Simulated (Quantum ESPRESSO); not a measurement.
This Quantum ESPRESSO 7.5 run on GdTe needs a look.

Contents of pw.in:

```
&CONTROL
  calculation = 'scf'
  prefix = 'pwscf'
  outdir = './tmp'
  pseudo_dir = './pseudo'
  tprnfor = .true.
  disk_io = 'nowf'
/
&SYSTEM
  ibrav = 0
  nat = 2
  ntyp = 2
  ecutwfc = 55
  ecutrho = 440
  nbnd = 22
  input_dft = 'pz'
  occupations = 'fixed'
  nspin = 2
  starting_magnetization(1) = 0.3889
  starting_magnetization(2) = 0
  tot_magnetization = 8
  nosym = .true.
/
&ELECTRONS
  conv_thr = 5d-07
  electron_maxstep = 75
  mixing_beta = 0.3
  mixing_ndim = 12
/
ATOMIC_SPECIES
Gd   157.2500 Gd.paw.z_18.atompaw.wentzcovitch.v1.2.upf
Te   127.6000 Te_pbe_v1.uspp.F.UPF
CELL_PARAMETERS angstrom
   3.7245668000    0.0000000000    0.0000000000
   0.0000000000    3.7245668000    0.0000000000
   0.0000000000    0.0000000000    3.7245668000
ATOMIC_POSITIONS crystal
Gd     0.0000000000    0.0000000000    0.0000000000
Te     0.5000000000    0.5000000000    0.5000000000
K_POINTS automatic
3 3 3 0 0 0
HUBBARD {ortho-atomic}
U Gd-4f 4.0
```

Potentials or basis: SSSP 1.3 efficiency PBE.

The run is started by

```console
$ OMP_NUM_THREADS=1 pw.x -in pw.in > pw.out
```

pw.out:

```text
This program is part of the open-source Quantum ESPRESSO suite
     for quantum simulation of materials; please cite
         "P. Giannozzi et al., J. Phys.:Condens. Matter 21 395502 (2009);
         "P. Giannozzi et al., J. Phys.:Condens. Matter 29 465901 (2017);
         "P. Giannozzi et al., J. Chem. Phys. 152 154105 (2020);
     in publications or presentations arising from this work. More details at

     file Gd.paw.z_18.atompaw.wentzcovitch.v1.2.upf: wavefunction(s)  6S 0P 5D 0D 4F 0F renormalized

     IMPORTANT: XC functional enforced from input :
     Exchange-correlation= PZ
                           (   1   1   0   0   0   0   0)
     Any further DFT definition will be discarded
     Please, verify this is what you really want

     G-vector sticks info
     --------------------
     sticks:   dense  smooth     PW     G-vecs:    dense   smooth      PW
     Sum        1741     869    241                54435    19309    2945

     Using Slab Decomposition

     bravais-lattice index     =            0
[... 179 lines left out ...]
      -0.137  0.077 -0.593  0.347 -0.651  0.280 -0.000
       0.049 -0.606 -0.091  0.144 -0.240 -0.738  0.006
     occupation matrix ns (before diag.):
       0.995  0.000 -0.000  0.000 -0.000 -0.000 -0.000
       0.000  0.986  0.000  0.000 -0.000 -0.007  0.000
      -0.000  0.000  0.986  0.000  0.000 -0.000  0.007
       0.000  0.000  0.000  0.980  0.000  0.000  0.000
      -0.000 -0.000  0.000  0.000  0.999 -0.000  0.000
[... 7 lines left out ...]
      -0.661  0.130  0.405 -0.058 -0.019 -0.615 -0.009
       0.429  0.001  0.708 -0.406  0.385  0.032  0.019
       0.139  0.985 -0.085 -0.041 -0.044  0.008 -0.020
       0.007  0.024 -0.007  0.072  0.033 -0.028  0.996
      -0.532  0.100  0.297  0.070  0.055  0.781  0.018
      -0.274 -0.001 -0.489 -0.583  0.588  0.009  0.022
     occupation matrix ns (before diag.):
       0.013  0.000  0.000 -0.000 -0.003 -0.000  0.001
       0.000  0.007 -0.000 -0.000 -0.000 -0.005  0.000
       0.000 -0.000  0.006 -0.000  0.001  0.000  0.004
      -0.000 -0.000 -0.000  0.003 -0.001  0.000 -0.000
      -0.003 -0.000  0.001 -0.001  0.053  0.001  0.001
      -0.000 -0.005  0.000  0.000  0.001  0.010  0.000
       0.001  0.000  0.004 -0.000  0.001  0.000  0.010

     Number of occupied Hubbard levels =    7.0279

     Threshold (ethr) on eigenvalues was too large:
     Diagonalizing with lowered threshold

     Davidson diagonalization with overlap
     ethr =  9.81E-04,  avg # of iterations =  2.1

     total energy              =    -695.39790575 Ry
     estimated scf accuracy    <       0.23550176 Ry
[... 451 lines left out ...]
     total magnetization       =     8.00 Bohr mag/cell
     absolute magnetization    =     8.10 Bohr mag/cell

     iteration # 47     ecut=    55.00 Ry     beta= 0.30
     Davidson diagonalization with overlap
```

Q: What happened, and what is wrong with the input?

A: The calculation hadn't finished when its time ran out. The input holds a flaw that was put in on purpose: fixed occupations where they may not fit (smearing = fixed; width = left out).

Cost: the LDA+U single point behind this (2 atoms in its input) was stopped at its time limit after 3.3 min of wall time on one thread of Arm Neoverse V1. The host was shared with other jobs, which can slow a run.
